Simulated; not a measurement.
An input:

```yaml
crystal:
  lattice:
    - [0.0, 2.8388677614, 2.8388677614]
    - [2.8388677614, 0.0, 2.8388677614]
    - [2.8388677614, 2.8388677614, 0.0]
  atoms:
    - { symbol: Re, position: [0.125, 0.125, 0.125] }
    - { symbol: Re, position: [0.875, 0.875, 0.875] }
hamiltonian:
  xc: rpbe
  pseudopotentials:
    kind: paw
    paw:
      Re: "pseudopotentials/Re.paw"
basis:
  ecutwfc: 420
  fft_grid_basis: typed
kpoints:
  mp_grid: { grid: [16, 16, 16], shift: [0, 0, 0] }
magnetization:
  spin_polarized: false
scf:
  occupations: { method: fermi_dirac, width: 0.1 }
output:
  write_density: true
  write_potential: true
  elf: true
  volumetric_format: npy
```

Output

```
Engine: dft, aarch64-unknown-linux-gnu
Pseudopotentials: kind: paw
Pseudopotential: Re, paw, valence charge 15, recommended cutoff 420 eV (normal) 
Functional definition: RPBE
  parameter kappa = 0.804
  parameter beta = 0.06672455060314922
  exchange = rpbe_x(kappa = kappa, mu = beta*pi^2/3)
  correlation = pbe_c(beta = beta)
Crystal: 2 atoms, lattice volume = 45.758 Å³
Basis set: ecut = 420 eV, 893 PW (Γ)
Bands: 19, of which v1, the nominal top of the filled ones, is band 15 counted from 1 (14 counted from 0)
Symmetry: 48 space group operations
Space group: Fd-3m (ITA 227), of the structure as read, at distance tolerance 3.6e-5 Å
k-points: 145 of 4096
Non-local potential: Re, projectors of the file, l = 0: 3, l = 1: 2, l = 2: 2, l = 3: 1
PAW form: soft (Blöchl's): semilocal exchange-correlation on the pseudo side does not see the compensation charge
PAW frozen core: Re, regenerated for the run's functional, and the local potential with it (the file was generated under x = pbe(κ = 0.804, μ = 0.2195149727645171), c = pbe(β = 0.06672455060314922))
PAW one-centre angular grid: Re, 590 points (default); XC on 64 Gauss nodes
Initial density: superposition of atomic densities (neutral atoms: chi_scale 0, normalization atom), corrected by the library's trained network
Initial wavefunctions: pseudopotential atomic-orbital guess
Functional: x = rpbe, c = pbe(β = 0.06672455060314922)
SCF iter   1: F=—  HF=-21758.943632 eV  |F-HF|=—  |Δ(HF+E_count)|=         —  Δρ=4.99e-3  dr2=5.09e-3  ethr=1.77e-3  ⟨swp⟩=5.0  Hψ=11530  notcnv=0
SCF iter   2: F=—  HF=-21758.944873 eV  |F-HF|=—  |Δ(HF+E_count)|=   1.24e-3  Δρ=3.07e-3  dr2=2.04e-3  ethr=1.70e-5  ⟨swp⟩=1.9  Hψ=4396  notcnv=0
SCF iter   3: F=—  HF=-21758.945756 eV  |F-HF|=—  |Δ(HF+E_count)|=   8.83e-4  Δρ=4.85e-4  dr2=1.50e-4  ethr=6.81e-6  ⟨swp⟩=2.1  Hψ=3651  notcnv=0
SCF iter   4: F=—  HF=-21758.945838 eV  |F-HF|=—  |Δ(HF+E_count)|=   8.17e-5  Δρ=1.85e-4  dr2=2.84e-5  ethr=5.00e-7  ⟨swp⟩=2.0  Hψ=3694  notcnv=0
SCF iter   5: F=—  HF=-21758.945854 eV  |F-HF|=—  |Δ(HF+E_count)|=   1.67e-5  Δρ=4.79e-5  dr2=8.02e-7  ethr=9.48e-8  ⟨swp⟩=2.0  Hψ=3783  notcnv=0
SCF iter   6: F=-21758.945855 eV  HF=-21758.945855 eV  |F-HF|=2.03e-8  |Δ(HF+E_count)|=   7.38e-7  Δρ=8.56e-6  dr2=2.66e-8  ethr=3.33e-10  ⟨swp⟩=4.0  Hψ=8775  notcnv=0
SCF 1 converged in 6 iterations: F = -21758.945855 eV  dr2 = 2.66e-8
SCF converged after 6 iterations
Free energy (F): -21758.945855 eV
Harris-Foulkes:  -21758.945855 eV  (|F-HF|=2.03e-8)
Internal energy: -21758.900061 eV  (E = F + TS)
E sigma→0 (E₀):  -21758.922958 eV
Entropy (-TS):   -0.045794 eV (-22.897 meV/atom)
Fermi energy:    13.772770 eV
--- Per-component energies (eV) ---
  E_band       = -433.733680
  E_kinetic    = 1074.988443
  E_local      = -2706.313017  (includes V_loc(G=0)·N_el)
  E_nonlocal   = 103.419799
  E_hartree    = 991.453999
  E_xc         = -803.402857
  E_vxc        = -600.263490  (∫ρ·V_xc dr)
  E_paw        = -17345.109102  (= ΣΔE_a)
  E_vpaw       = -288.479950  (= ΣTr[D̂ρ^β])
  E_aug_tail   = -0.000140  (compensation charges beyond the density's cutoff)
  E_ewald      = -3073.900836
  E_core_change = -0.036350  (= ΣΔE_core)
  E_smearing   = -0.045794  (= −TS)
  E_closure    = -0.000000  (closes the sum)
  Σ components = -21758.945855   (vs F -21758.945855, Δ=0.00e0)
--- Band table (eV; the first three rows and the last of 145) ---
  k-point 0: bands = ["-65.7221", "-65.4145", "-27.9683", "-27.9683", "-27.9683", "-27.0738", "-27.0738", "-27.0738", "7.0455", "10.8645", "10.8645", "11.5677", "11.5677", "11.5677", "14.4280", "14.4280", "14.4280", "17.7952", "17.7952"]
  k-point 1: bands = ["-65.7200", "-65.4167", "-27.9723", "-27.9723", "-27.9674", "-27.0751", "-27.0696", "-27.0696", "7.1161", "10.8192", "10.8192", "11.5565", "11.6441", "11.6441", "14.3282", "14.4151", "14.4151", "17.7863", "17.7863"]
  k-point 2: bands = ["-65.7136", "-65.4233", "-27.9836", "-27.9836", "-27.9650", "-27.0785", "-27.0576", "-27.0576", "7.3236", "10.7368", "10.7368", "11.5264", "11.8061", "11.8061", "14.0571", "14.3928", "14.3928", "17.7564", "17.7564"]
  k-point 144: bands = ["-65.5694", "-65.5694", "-28.1616", "-28.1616", "-27.5267", "-27.5267", "-26.8719", "-26.8719", "10.0338", "10.0338", "11.2181", "11.2181", "12.9612", "12.9612", "12.9774", "12.9774", "17.5526", "17.5526", "17.8532"]
```

Cost: the run behind this (2 atoms in its input) took 3.4 s (wall time) on 2 threads (processor not recorded). The program was a development build.
